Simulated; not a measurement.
The calculation used DFT PBE, scalar-relativistic, plane waves, PAW. Settings: cutoff 420 eV, Γ-centred meshes spaced at most about 0.3 Å⁻¹, and about 0.25 Å⁻¹ or finer for metals (2π included), Gaussian smearing. No spin polarisation.

All energies are static (0 K, no zero-point motion).

Two relaxed structures of In2TeH2:

1.

```
CELL_PARAMETERS angstrom
-2.26074 2.26074 4.89430
2.26074 -2.26074 4.89430
2.26074 2.26074 -4.89430
ATOMIC_POSITIONS crystal
In 0.75000 0.25000 0.50000
In 0.25000 0.75000 0.50000
Te 0.00000 0.00000 0.00000
H 0.69096 0.69096 0.00000
H 0.30904 0.30904 0.00000
```

2.

```
CELL_PARAMETERS angstrom
1.65273 -8.95210 0.00000
1.65273 8.95210 0.00000
0.00000 0.00000 3.25803
ATOMIC_POSITIONS crystal
In 0.34095 0.65905 0.50000
In 0.65905 0.34095 0.50000
Te 0.00000 0.00000 0.00000
H 0.19087 0.80913 0.00000
H 0.80913 0.19087 0.00000
```

**Question.** Which would you expect to be lower, and how large is the difference?

**Answer.** They are level within the accuracy (4 meV/atom apart, with cell 1 the lower in these runs). Cell 1 has space group I4/mmm (No. 139), 20.0 Å³/atom and no gap on its mesh; cell 2 has space group Cmmm (No. 65), 19.3 Å³/atom and no gap. Even the lower one lies +0.36 eV/atom against the reference forms of the elements (uncorrected), so neither is stable at this level. In cell 1, In has 4 H at 2.33 Å, 4 In at 3.20 Å and 4 Te at 3.33 Å; around Te lie 2 H at 3.03 Å and 8 In at 3.33 Å; around H lie 4 In at 2.33 Å and 1 Te at 3.03 Å. In cell 2, In is surrounded by 4 H at 2.39 Å, 2 H at 3.14 Å, 4 In at 3.26–3.31 Å, 2 In at 3.65 Å and 4 Te at 3.67 Å; Te has 4 Te at 3.26–3.31 Å, 2 H at 3.42 Å and 8 In at 3.67 Å; H has 4 In at 2.39 Å, 2 H at 2.69 Å, 2 In at 3.14 Å, 4 H at 3.26–3.31 Å and 1 Te at 3.42 Å. Both come from invented guesses. The lowest form computed isn't among them: it has space group P-3m1 (No. 164), 21.6 Å³/atom and lies 174 meV/atom below the best shown.

For metals, differences of a few meV/atom aren't resolved. No dispersion correction is applied, so the spacing and binding between layers, chains or molecules are poorly described (Cmmm), and this can change margins and order among such cells. Spin–orbit coupling, which can matter for Te, is left out. With hydrogen, zero-point motion can shift such differences by 10 meV/atom or more. Cells relaxed within their symmetry can be saddle points. Some types were kept out of the candidates beforehand, so the set may lack a known form.
